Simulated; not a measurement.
The following input was run with an electronic-structure code.

```yaml
crystal:
  lattice:
    - [3.8826920731, 0.0, 0.0]
    - [-1.9413460366, 3.3625099704, 0.0]
    - [0.0, 0.0, 32.0]
  atoms:
    - { symbol: Pb, position: [0.0, 0.0, 0.506767785] }
    - { symbol: Se, position: [0.3333333333, 0.6666666667, 0.5592510811] }
    - { symbol: Te, position: [0.6666666667, 0.3333333333, 0.4339811339] }
  periodic: [true, true, false]
basis:
  ecutwfc: 420
kpoints:
  mp_grid: { grid: [12, 12, 1] }
  band_path:
    path:
      - [0, 0, 0]
      - [0.5, 0, 0]
      - [0.333333333333, 0.333333333333, 0]
      - [0, 0, 0]
    npoints: 8
hamiltonian:
  xc: pbe
  dispersion: d3bj
scf:
  occupations: { method: gaussian, width: 0.1 }
output:
  forces: true
  stress: true
  eigenvalues: true
efield:
  axis: 3
  amplitude: 0.2
```

It can be run as
```bash
dft run input.yaml --threads 1 --pin off --backend cpu --events-out ev --progress --plain --runs-dir out  # memory cap (--max-ram) not shown
```

Theory: DFT PBE+D3(BJ), scalar-relativistic, plane waves, PAW.

Abridged output:

```
Pseudopotentials: kind: paw
Pseudopotential: Pb, paw, valence charge 14, recommended cutoff 420 eV (normal)
Pseudopotential: Se, paw, valence charge 16, recommended cutoff 420 eV (normal)
Pseudopotential: Te, paw, valence charge 16, recommended cutoff 420 eV (normal)
Functional definition: PBE
Crystal: 3 atoms, lattice volume = 417.779 Å³
Basis set: ecut = 420 eV, 8255 PW (Γ), exchange–correlation on 54×54×432 points (8 copies of the dense FFT grid, shifted against one another)
Bands: 28, of which v1, the nominal top of the filled ones, is band 23 counted from 1 (22 counted from 0)
Symmetry: 6 space group operations
Space group: P3m1 (ITA 156), of the structure as read, at distance tolerance 7.5e-5 Å
k-points: 19 of 144 (time reversal used)
Initial density: superposition of atomic densities (neutral atoms: chi_scale 0, normalization atom, screened)
Initial wavefunctions: pseudopotential atomic-orbital guess
Functional: x = pbe(κ = 0.804, μ = 0.21951497), c = pbe(β = 0.06672455)
SCF iter   1: F=—  HF=-24356.328924 eV  |F-HF|=—  |Δ(HF+E_count)|=         —  Δρ=1.04e-2  dr2=2.52e0  ethr=3.10e-3  p=0.092 e·Å  V_vac-E_F(+/−)=6.74/4.53 eV  ⟨swp⟩=14.1  Hψ=3690  notcnv=0
efield: sawtooth ramp at fractional position 0.7779 (placed from the atoms, in the widest stretch of the axis that holds none; the zero of the levels goes with the place), width 0.4375; the density the first Hamiltonian is built on has a dipole p = 0.092 e·Å; `efield.dipole_correction` is off, so that where the cell repeats along the axis the dipole's images put a field D = 3.97e-2 V/Å through it; the planar-averaged density in the ramp window peaks in size at 5.7e-6 e/Å³
SCF iter   2: F=—  HF=-24356.110155 eV  |F-HF|=—  |Δ(HF+E_count)|=   2.19e-1  Δρ=3.08e-3  dr2=2.02e-1  ethr=3.10e-3  p=0.082 e·Å  V_vac-E_F(+/−)=6.58/4.25 eV  ⟨swp⟩=2.8  Hψ=858  notcnv=0  defer=10
SCF iter   3: F=—  HF=-24356.108288 eV  |F-HF|=—  |Δ(HF+E_count)|=   1.87e-3  Δρ=1.25e-3  dr2=1.24e-2  ethr=4.40e-4  p=0.068 e·Å  V_vac-E_F(+/−)=6.65/4.11 eV  ⟨swp⟩=3.9  Hψ=1166  notcnv=0  defer=10
SCF iter   4: F=—  HF=-24356.105989 eV  |F-HF|=—  |Δ(HF+E_count)|=   2.30e-3  Δρ=6.77e-4  dr2=2.58e-3  ethr=2.70e-5  p=0.068 e·Å  V_vac-E_F(+/−)=6.63/4.09 eV  ⟨swp⟩=3.0  Hψ=1237  notcnv=0  defer=10
SCF iter   5: F=—  HF=-24356.104712 eV  |F-HF|=—  |Δ(HF+E_count)|=   1.28e-3  Δρ=1.37e-4  dr2=1.09e-4  ethr=5.60e-6  p=0.068 e·Å  V_vac-E_F(+/−)=6.64/4.09 eV  ⟨swp⟩=2.8  Hψ=1094  notcnv=0  defer=10
SCF iter   6: F=—  HF=-24356.104669 eV  |F-HF|=—  |Δ(HF+E_count)|=   4.27e-5  Δρ=4.03e-5  dr2=2.15e-5  ethr=2.37e-7  p=0.067 e·Å  V_vac-E_F(+/−)=6.64/4.09 eV  ⟨swp⟩=3.0  Hψ=1030  notcnv=0  defer=10
SCF iter   7: F=—  HF=-24356.104715 eV  |F-HF|=—  |Δ(HF+E_count)|=   4.58e-5  Δρ=1.04e-5  dr2=9.04e-7  ethr=4.68e-8  p=0.067 e·Å  V_vac-E_F(+/−)=6.64/4.09 eV  ⟨swp⟩=2.8  Hψ=815  notcnv=0  defer=10
SCF iter   8: F=-24356.104715 eV  HF=-24356.104715 eV  |F-HF|=5.80e-8  |Δ(HF+E_count)|=   6.78e-8  Δρ=3.68e-6  dr2=4.92e-8  ethr=2.17e-10  p=0.067 e·Å  V_vac-E_F(+/−)=6.64/4.09 eV  ⟨swp⟩=16.1  Hψ=3408  notcnv=0
SCF 1 converged in 8 iterations: F = -24356.104715 eV  dr2 = 4.92e-8
efield: sawtooth ramp at fractional position 0.7779 (kept from the solve that this one continues, or follows in the run), width 0.4375; the density the first Hamiltonian is built on has a dipole p = 0.067 e·Å; `efield.dipole_correction` is off, so that where the cell repeats along the axis the dipole's images put a field D = 2.91e-2 V/Å through it; the planar-averaged density in the ramp window peaks in size at 4.9e-6 e/Å³
SCF converged after 8 iterations
Free energy (F): -24356.104715 eV
Harris-Foulkes:  -24356.104715 eV  (|F-HF|=5.80e-8)
Internal energy: -24356.088934 eV  (E = F + TS)
E sigma→0 (E₀):  -24356.096824 eV
Entropy (-TS):   -0.015780 eV (-5.260 meV/atom)
Fermi energy:    -5.425709 eV
Dipole field:    D = 0.029055 V/Å  (p = 0.067081 e·Å, saw-weighted)
Work function:   not extracted (applied field tilts the vacuum); planar V_es + V_field profile in the machine report
Levels:          The Fermi level and band energies are counted from a zero that moves with the ramp; work functions are not
--- Per-component energies (eV) ---
  E_band       = -1329.093442
  E_kinetic    = 586.589299
  E_local      = -92704.433125  (includes V_loc(G=0)·N_el)
  E_nonlocal   = -555.190492
  E_hartree    = 46086.891257
  E_xc         = -447.251745
  E_vxc        = -332.102615  (∫ρ·V_xc dr)
  E_paw        = -16981.009321  (= ΣΔE_a)
  E_vpaw       = -498.651131  (= ΣTr[D̂ρ^β])
  E_aug_tail   = -0.000739  (compensation charges beyond the density's cutoff)
  E_efield     = -0.013416  (sawtooth field / dipole correction)
  E_vefield    = 0.896174  (∫n·V_field dr)
  E_ewald      = 39659.154269
  E_disp       = -0.824920  (pairwise vdW)
  E_smearing   = -0.015780  (= −TS)
--- Forces (eV/Å), atoms counted from 1 ---
  atom   1  Pb     0.00000000     0.00000000     0.02975118
  atom   2  Se     0.00000000     0.00000000    -0.02112217
  atom   3  Te     0.00000000     0.00000000    -0.00860475
--- 2D stress c σ (N/m, compression-positive) ---
        0.008348       0.000000       0.000000
        0.000000       0.008348       0.000000
        0.000000       0.000000       0.000000
  P = ½ c Tr σ = 0.0083 N/m
--- Band table (eV; the first three rows and the last of 19) ---
  k-point 0: bands = ["-52.5125", "-52.5060", "-52.5060", "-52.4816", "-52.4816", "-41.9321", "-41.9321", "-41.8782", "-41.8782", "-41.8609", "-21.9713", "-21.9713", "-21.9231", "-21.8803", "-21.8803", "-18.6965", "-16.7109", "-12.7505", "-7.5956", "-5.8427", "-5.8427", "-5.1290", "-4.4779", "-4.4779", "-2.0923", "-1.0565", "-0.8129", "-0.8129"]
  k-point 1: bands = ["-52.5125", "-52.5061", "-52.5060", "-52.4816", "-52.4816", "-41.9321", "-41.9318", "-41.8784", "-41.8783", "-41.8607", "-21.9777", "-21.9647", "-21.9186", "-21.8870", "-21.8809", "-18.6286", "-16.6482", "-12.7393", "-7.5565", "-6.3993", "-5.9426", "-5.1841", "-4.6444", "-4.5725", "-1.7779", "-1.2899", "-0.8608", "-0.7339"]
  k-point 2: bands = ["-52.5125", "-52.5061", "-52.5061", "-52.4816", "-52.4815", "-41.9321", "-41.9307", "-41.8787", "-41.8784", "-41.8602", "-21.9977", "-21.9474", "-21.9101", "-21.8982", "-21.8817", "-18.4327", "-16.4688", "-12.7257", "-7.5751", "-7.1456", "-6.1983", "-6.1047", "-4.8012", "-4.6146", "-2.0366", "-1.0359", "-0.6225", "-0.6046"]
  k-point 18: bands = ["-52.5123", "-52.5061", "-52.5061", "-52.4813", "-52.4813", "-41.9289", "-41.9288", "-41.8796", "-41.8796", "-41.8576", "-22.0550", "-21.9608", "-21.8945", "-21.8939", "-21.8525", "-17.1681", "-15.2943", "-13.3253", "-8.9116", "-8.5671", "-8.5163", "-7.0512", "-6.4816", "-5.7904", "-2.1024", "-1.9920", "-0.4948", "2.2053"]
```

The calculation finished and met its thresholds.

Spin–orbit coupling is left out, which can shift energies with elements as heavy as these.

Cost: the PBE+D3(BJ) single point behind this (3 atoms in its input) took 38 s (wall time) on one thread (processor not recorded). The program was a development build.
